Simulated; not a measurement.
# SnGe2Se3: rattling a relaxed structure

The cell was found from a structure generator's guess, not taken from experiment.

Method: DFT PBE, scalar-relativistic, plane waves, PAW. Cutoff 420 eV; k points 12×12×4 on the computed 6-atom cell (Γ-centred); Gaussian smearing, width 0.01 eV; no spin polarisation.

The cell below (6 atoms, space group P-3m1 (No. 164)) is relaxed within its symmetry.

```xyz
6
Lattice="4.0919 0.0000 0.0000 -2.0459 3.5437 0.0000 0.0000 0.0000 10.0720" Properties=species:S:1:pos:R:3 pbc="T T T"
Sn    0.0000    0.0000    0.0000
Ge    0.0000    2.3624    6.6312
Ge    2.0459    1.1812    3.4408
Se    0.0000    0.0000    5.0360
Se    0.0000    2.3624    1.8422
Se    2.0459    1.1812    8.2298
```

For the test a repeat of it with 12 atoms (edges 4.09, 7.09, 10.07 Å) was strained at random (σ = 1.5 % a component), the atoms were moved at random (σ = 0.05 Å), and all was relaxed again on a coarse 6×4×2 mesh (in the run’s order of axes) with 0.20 eV smearing, with no symmetry imposed.

**Question.** What happens?

**Answer.** It doesn't return. The energy falls by 12 meV/atom on that mesh, the volume changes by 3.6 %, and the end has space group Cm (No. 8) at a loose tolerance. Relaxed again on a 10×10×4 mesh with 0.01 eV smearing, the new structure lies 12 meV/atom below the first (mesh in the axes of the run's cell; the cell below is made exact in the group named). Space group Cm (No. 8), monoclinic, a = 7.415 Å, b = 4.070 Å, c = 10.049 Å, β = 91.8°. Sn is surrounded by 3 Se at 2.87–2.89 Å and 3 Se at 3.17–3.19 Å; Ge on its first site is surrounded by 3 Se at 2.66–2.70 Å and 3 Se at 3.11–3.18 Å; around Ge on its second site lie 3 Se at 2.66–2.70 Å and 3 Se at 3.12–3.16 Å; Se on its first site is surrounded by 3 Ge at 2.66–2.70 Å and 3 Ge at 3.11–3.16 Å; 2 more sites not described.

```
CELL_PARAMETERS angstrom
3.70733 -2.03517 0.00000
3.70733 2.03517 0.00000
-0.32192 0.00000 10.04344
ATOMIC_POSITIONS crystal
Sn 0.99010 0.99010 0.00449
Ge 0.30635 0.30635 0.66320
Ge 0.64034 0.64034 0.34561
Se 0.02167 0.02167 0.49556
Se 0.35601 0.35601 0.17669
Se 0.68971 0.68971 0.81445
```

Wall-clock times, where recorded: PBE single point (12 atoms), 18 s; PBE cell relaxation (3 runs, 6 to 12 atoms), 60 s to 7 min each. They ran on one thread of Intel Xeon 6975P-C (Granite Rapids). Launch command: `dft run input.yaml --threads 1 --pin off --max-ram 2560MiB --backend cpu --events-out ev --progress --plain --runs-dir out`. This isn't a like-for-like benchmark. The hosts were shared, so the times are rough. The program was a development build.
